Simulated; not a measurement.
input.yaml

```yaml
crystal:
  lattice:
    - [-2.294477851, 2.294477851, 2.294477851]
    - [2.294477851, -2.294477851, 2.294477851]
    - [2.294477851, 2.294477851, -2.294477851]
  atoms:
    - { symbol: Eu, position: [0.0, 0.0, 0.0], spin: 7.102 }
hamiltonian:
  xc: rpbe
  pseudopotentials:
    kind: paw
    paw:
      Eu: "pseudopotentials/Eu.paw"
basis:
  ecutwfc: 420
  fft_grid_basis: typed
kpoints:
  mp_grid: { grid: [13, 13, 13], shift: [0, 0, 0] }
magnetization:
  spin_polarized: true
scf:
  occupations: { method: fermi_dirac, width: 0.05 }
output:
  stress: true
```

Terminal output

```
Warning: where an SCF of this run starts from atoms to list the orders of its open shells, Eu (site 0, from 0) starts with 6.32 μB on its 4f shell and 0.68 μB on its 5d shell, in the place of the 7.10 μB that the deck gives it: its open shells can hold no more by Hund's first rule. To start from spheres of the given moment, type scf.initial_density.shell_occupations: []
Engine: dft, aarch64-unknown-linux-gnu
Pseudopotentials: kind: paw
Pseudopotential: Eu, paw, valence charge 17, recommended cutoff 420 eV (normal) 
Functional definition: RPBE
  parameter kappa = 0.804
  parameter beta = 0.06672455060314922
  exchange = rpbe_x(kappa = kappa, mu = beta*pi^2/3)
  correlation = pbe_c(beta = beta)
Crystal: 1 atoms, lattice volume = 48.318 Å³
Basis set: ecut = 420 eV, 959 PW (Γ)
Bands: 17, of which v1, the nominal top of the filled ones, is band 9 counted from 1 (8 counted from 0)
Symmetry: 48 space group operations
Space group: Im-3m (ITA 229), of the structure as read, at distance tolerance 3.6e-5 Å
Magnetic group: BNS 229.140 (UNI 1642), of the structure as read, at distance tolerance 3.6e-5 Å
k-points: 84 of 2197
Non-local potential: Eu, projectors of the file, l = 0: 3, l = 1: 2, l = 2: 2, l = 3: 3
PAW form: soft (Blöchl's): semilocal exchange-correlation on the pseudo side does not see the compensation charge
PAW frozen core: Eu, regenerated for the run's functional, and the local potential with it (the file was generated under x = pbe(κ = 0.804, μ = 0.2195149727645171), c = pbe(β = 0.06672455060314922))
PAW one-centre angular grid: Eu, 590 points (default); XC on 64 Gauss nodes
Initial density: superposition of atomic densities (chi_scale 0.1, normalization cell)
Starting moments: Σ|m| = 7.102 μB on 1 of 1 site
Initial wavefunctions: pseudopotential atomic-orbital guess
Functional: x = rpbe, c = pbe(β = 0.06672455060314922)
iter 1 solved again at ethr=2.35e-3 eV; its pass at ethr=3.10e-3 eV (dr2=3.99e-1 eV) is discarded
SCF iter   1: F=—  HF=-8776.153325 eV  |F-HF|=—  |Δ(HF+E_count)|=         —  Δρ=4.74e-2 (↑4.74e-2 ↓1.85e-2)  dr2=4.03e-1  dr2_m=4.55e-1  M=7.225 μB ∫|m|=7.225 μB  β_m=0.30  ethr=2.35e-3  ⟨swp⟩=1.0  Hψ=16826  notcnv=0
Mixer restart at iter 1: flushing history
spin=Collinear: Kerker preconditioning applied to the charge; magnetization (m = ρ↑ − ρ↓) channel mixes plain (no charge-response kernel on spin).
SCF iter   2: F=—  HF=-8776.517014 eV  |F-HF|=—  |Δ(HF+E_count)|=   3.64e-1  Δρ=2.98e-2 (↑2.98e-2 ↓1.30e-2)  dr2=1.39e-1  dr2_m=1.92e-1  M=7.229 μB ∫|m|=7.229 μB  β_m=0.47  ethr=2.35e-3  ⟨swp⟩=3.0  Hψ=5570  notcnv=0
SCF iter   3: F=—  HF=-8776.992183 eV  |F-HF|=—  |Δ(HF+E_count)|=   4.75e-1  Δρ=1.67e-2 (↑1.67e-2 ↓4.05e-3)  dr2=8.14e-2  dr2_m=4.37e-2  M=7.303 μB ∫|m|=7.303 μB  β_m=0.71  ethr=8.18e-4  ⟨swp⟩=2.6  Hψ=6530  notcnv=0
SCF iter   4: F=—  HF=-8777.310599 eV  |F-HF|=—  |Δ(HF+E_count)|=   3.18e-1  Δρ=5.13e-3 (↑5.13e-3 ↓3.01e-3)  dr2=3.74e-2  dr2_m=1.79e-3  M=7.419 μB ∫|m|=7.419 μB  β_m=0.85  ethr=4.79e-4  ⟨swp⟩=3.2  Hψ=7543  notcnv=0  defer=2
SCF iter   5: F=—  HF=-8777.339316 eV  |F-HF|=—  |Δ(HF+E_count)|=   2.87e-2  Δρ=1.16e-3 (↑1.16e-3 ↓1.04e-3)  dr2=2.23e-3  dr2_m=1.10e-4  M=7.437 μB ∫|m|=7.437 μB  β_m=0.93  ethr=2.20e-4  ⟨swp⟩=3.2  Hψ=7561  notcnv=0  defer=6
SCF iter   6: F=—  HF=-8777.340877 eV  |F-HF|=—  |Δ(HF+E_count)|=   1.56e-3  Δρ=1.01e-3 (↑1.01e-3 ↓3.30e-4)  dr2=9.11e-4  dr2_m=1.18e-4  M=7.425 μB ∫|m|=7.425 μB  β_m=0.96  ethr=1.31e-5  ⟨swp⟩=2.0  Hψ=5950  notcnv=0  defer=7
SCF iter   7: F=—  HF=-8777.341151 eV  |F-HF|=—  |Δ(HF+E_count)|=   2.74e-4  Δρ=9.07e-5 (↑9.07e-5 ↓8.09e-5)  dr2=1.01e-5  dr2_m=1.65e-6  M=7.426 μB ∫|m|=7.426 μB  β_m=0.98  ethr=5.36e-6  ⟨swp⟩=2.0  Hψ=5185  notcnv=0  defer=8
SCF iter   8: F=—  HF=-8777.341175 eV  |F-HF|=—  |Δ(HF+E_count)|=   2.47e-5  Δρ=5.43e-5 (↑5.43e-5 ↓3.34e-5)  dr2=1.18e-6  dr2_m=5.51e-7  M=7.430 μB ∫|m|=7.430 μB  β_m=0.99  ethr=5.92e-8  ⟨swp⟩=2.1  Hψ=4350  notcnv=0  defer=8
SCF iter   9: F=—  HF=-8777.341179 eV  |F-HF|=—  |Δ(HF+E_count)|=   3.50e-6  Δρ=5.31e-5 (↑5.31e-5 ↓1.61e-5)  dr2=1.04e-6  dr2_m=3.90e-7  M=7.432 μB ∫|m|=7.432 μB  β_m=1.00  ethr=6.92e-9  ⟨swp⟩=2.1  Hψ=4394  notcnv=0  defer=8
SCF iter  10: F=—  HF=-8777.341182 eV  |F-HF|=—  |Δ(HF+E_count)|=   2.62e-6  Δρ=1.56e-5 (↑1.56e-5 ↓1.07e-5)  dr2=6.74e-8  dr2_m=6.03e-8  M=7.434 μB ∫|m|=7.434 μB  β_m=1.00  ethr=6.12e-9  ⟨swp⟩=2.0  Hψ=4233  notcnv=0  defer=8
SCF iter  11: F=-8777.341183 eV  HF=-8777.341182 eV  |F-HF|=2.03e-8  |Δ(HF+E_count)|=   9.40e-7  Δρ=6.41e-6 (↑6.41e-6 ↓4.05e-6)  dr2=1.62e-8  dr2_m=8.63e-9  M=7.435 μB ∫|m|=7.435 μB  ethr=3.96e-10  ⟨swp⟩=3.0  Hψ=9992  notcnv=0
SCF 1 converged in 11 iterations: F = -8777.341183 eV  dr2 = 1.62e-8
SCF converged after 11 iterations
Magnetization: 7.4348 μB (12.2174 up, 4.7826 down)
Absolute magnetization: 7.4348 μB (∫|ρ↑−ρ↓|, with the PAW one-centre terms)
Spin contamination: 0.0042 ħ² per cell (⟨S²⟩ above its minimum at these occupations)
Per-site moments (μB) at R_I (Å): [(7.12349143123108, 1.639337788594049)]
Free energy (F): -8777.341183 eV
Harris-Foulkes:  -8777.341182 eV  (|F-HF|=2.03e-8)
Internal energy: -8777.327562 eV  (E = F + TS)
E sigma→0 (E₀):  -8777.334372 eV
Entropy (-TS):   -0.013621 eV (-13.621 meV/atom)
Fermi energy:    7.873309 eV
--- Per-component energies (eV) ---
  E_band       = -68.648144
  E_kinetic    = 348.373708
  E_local      = -2281.801274  (includes V_loc(G=0)·N_el)
  E_nonlocal   = 475.665759
  E_hartree    = 906.665549
  E_xc         = -176.041211
  E_vxc        = -200.568543  (∫ρ·V_xc dr)
  E_paw        = -6399.940775  (= ΣΔE_a)
  E_vpaw       = -223.641768  (= ΣTr[D̂ρ^β])
  E_aug_tail   = -0.000000  (compensation charges beyond the density's cutoff)
  E_ewald      = -1650.120642
  E_core_change = -0.128675  (= ΣΔE_core)
  E_smearing   = -0.013621  (= −TS)
  E_closure    = 0.000000  (closes the sum)
  Σ components = -8777.341183   (vs F -8777.341183, Δ=0.00e0)
--- Stress (GPa, compression-positive) ---
       -0.426461      -0.000000      -0.000000
        0.000000      -0.426461       0.000000
       -0.000000       0.000000      -0.426461
  P = ⅓ Tr σ = -0.4265 GPa (-4.265 kbar)
```

With an open f shell the SCF can settle in more than one state.

Timing: the RPBE equation of state behind this took 5.5 s of wall time on 4 threads (processor not recorded). The program was a development build.
